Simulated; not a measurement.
## Trial structures of Zn2SnN3: starts and ends

Computed with an electronic-structure code, DFT PBE, scalar-relativistic, plane waves, PAW. All cells share a 420 eV cutoff and Γ-centred k meshes spaced at most about 0.3 Å⁻¹ (about 0.25 or finer for metals, 2π included). No spin polarisation in the final relaxations.

Each guess was relaxed in cell and atoms at zero pressure, within the symmetry of its start. All energies are static (0 K, no zero-point motion). Coordination counts N atoms around Sn and Zn (those within 1.25 times the shortest such distance or 1.15 times the sum of covalent radii; the shortest distance is added where it is long for a bond).

| guess | made from | start group | V start (Å³/atom) | end group | V end (Å³/atom) | coordination at the end | gap on mesh (eV) | E over the lowest end (meV/atom) |
| --- | --- | --- | --- | --- | --- | --- | --- | --- |
| 1 | CeZn3Cu2 type | P6/mmm | 14.3 | ? | ? | ? | ? | ? |
| 2 | Er2Co3Cu type | R-3m | 14.6 | R-3m | 13.2 | Zn 3, Sn 6 | 0 | 555 |
| 3 | Sn2PbSe3 type | P-3m1 | 14.4 | P-3m1 | 11.2 | Zn 6, Sn 6 | 0 | 0 |
| 4 | random cell | R-3m | 15.8 | R-3m | 26.9 | Zn 2, Sn 2 | 0 | 892 |

Guess 1 as it starts:

```cif
data_structure
_symmetry_space_group_name_H-M 'P6/mmm'
_symmetry_Int_Tables_number 191
_cell_length_a 4.9598
_cell_length_b 4.9598
_cell_length_c 4.0212
_cell_angle_alpha 90.000
_cell_angle_beta 90.000
_cell_angle_gamma 120.000
_cell_volume 85.67
loop_
_atom_site_label
_atom_site_type_symbol
_atom_site_symmetry_multiplicity
_atom_site_Wyckoff_symbol
_atom_site_fract_x
_atom_site_fract_y
_atom_site_fract_z
_atom_site_occupancy
Zn1 Zn 2 c 0.66667 0.33333 0.00000 1
Sn1 Sn 1 a 0.00000 0.00000 0.00000 1
N1 N 3 g 0.00000 0.50000 0.50000 1
```

Question: Fill in the missing row: what does this guess relax into, and where does it rank?

Answer: It ends in space group P6/mmm (No. 191), with a = 5.417 Å, c = 2.939 Å, 12.4 Å³/atom and no gap. It lies 0.73 eV/atom over the lowest end, above guess 2 and below guess 4. Counting N atoms around Sn and Zn, this end has Zn 6, Sn 12 from 3.1 Å and the lowest (guess 3) has Zn 6, Sn 6.

```cif
data_structure
_symmetry_space_group_name_H-M 'P6/mmm'
_symmetry_Int_Tables_number 191
_cell_length_a 5.4167
_cell_length_b 5.4167
_cell_length_c 2.9389
_cell_angle_alpha 90.000
_cell_angle_beta 90.000
_cell_angle_gamma 120.000
_cell_volume 74.68
loop_
_atom_site_label
_atom_site_type_symbol
_atom_site_symmetry_multiplicity
_atom_site_Wyckoff_symbol
_atom_site_fract_x
_atom_site_fract_y
_atom_site_fract_z
_atom_site_occupancy
Zn1 Zn 2 c 0.66667 0.33333 0.00000 1
Sn1 Sn 1 a 0.00000 0.00000 0.00000 1
N1 N 3 g 0.00000 0.50000 0.50000 1
```

Energies over the elements count from the elements' standard structures at the same level (N₂ as a molecule), with no fitted energy shifts. The references include grey tin.

Question: Is the lowest end bound against the elements?

Answer: No: its formation energy is +0.49 eV/atom. It can't be a ground state, since the elements alone are lower.

No dispersion correction is applied, so the spacing and binding between layers, chains or molecules are poorly described (R-3m at 26.9 Å³/atom), and this can change margins and order among such cells. In P-3m1, R-3m at 13.2 Å³/atom, P6/mmm, R-3m at 26.9 Å³/atom an odd number of electrons in the primitive cell allows no gap without spin; a larger cell or a magnetic state could open one. A magnetic state wasn't ruled out in cells without spin, among them R-3m at 13.2 Å³/atom, R-3m at 26.9 Å³/atom. Cells relaxed within their symmetry can be saddle points. A lower structure may well exist outside this small set. Some types were kept out of the candidates beforehand, so the set may lack a known form.

Cost: 4 of the runs behind this (PBE cell relaxation; inputs of 6 atoms) needed 51 s to 5.9 min of wall time each, on one thread of Intel Xeon at 2.5 GHz (Skylake/Cascade Lake). Launch command: `dft run input.yaml --threads 1 --pin off --max-ram 2560MiB --backend cpu --events-out ev --progress --plain --runs-dir out`. The hosts were shared with other jobs. The program was a development build.
